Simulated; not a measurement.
The calculation used DFT PBE, scalar-relativistic, plane waves, PAW. Settings: cutoff 420 eV, Γ-centred meshes spaced at most about 0.3 Å⁻¹, and about 0.25 Å⁻¹ or finer for metals (2π included), Gaussian smearing. No spin polarisation.

Temperature and zero-point effects are left out.

Two forms of IrRu₂ were relaxed alike.

A.

```
CELL_PARAMETERS angstrom
2.70598 0.00000 0.00000
-1.35299 2.34345 0.00000
0.00000 0.00000 6.64164
ATOMIC_POSITIONS crystal
Ru 0.33333 0.66667 0.66168
Ru 0.66667 0.33333 0.33832
Ir 0.00000 0.00000 0.00000
```

B.

```
CELL_PARAMETERS angstrom
4.28939 0.00000 0.00000
-2.14469 3.71472 0.00000
0.00000 0.00000 2.69768
ATOMIC_POSITIONS crystal
Ru 0.33333 0.66667 0.50000
Ru 0.66667 0.33333 0.50000
Ir 0.00000 0.00000 0.00000
```

Question: Which is lower in energy, and by how much?

Answer: A is lower, by 216 meV/atom. A has Ru and Ir ordered on fcc sites, space group P-3m1 (No. 164), 14.0 Å³/atom and no gap on its mesh; B has space group P6/mmm (No. 191), 14.3 Å³/atom and no gap. Counting all near atoms (those within 1.25 times the shortest distance at each site), A has Ru 12, Ir 12 and B has Ru 11, Ir 14. In A, Ru is surrounded by 9 Ru at 2.66–2.71 Å and 3 Ir at 2.74 Å; around Ir lie 6 Ir at 2.71 Å and 6 Ru at 2.74 Å. In B, Ru is surrounded by 3 Ru at 2.48 Å, 2 Ru at 2.70 Å and 6 Ir at 2.82 Å; around Ir lie 2 Ir at 2.70 Å and 12 Ru at 2.82 Å. Both come from invented guesses. The lowest form computed isn't among them: it has Ru and Ir ordered on hcp sites, space group P6_3/mmc (No. 194), 14.0 Å³/atom and lies 59 meV/atom below the best shown.

These runs have no spin–orbit coupling, which can matter for Ir. Cells relaxed within their symmetry can be saddle points. Some structure types and database cells were kept out of the candidates from the start, so a known form may be missing.
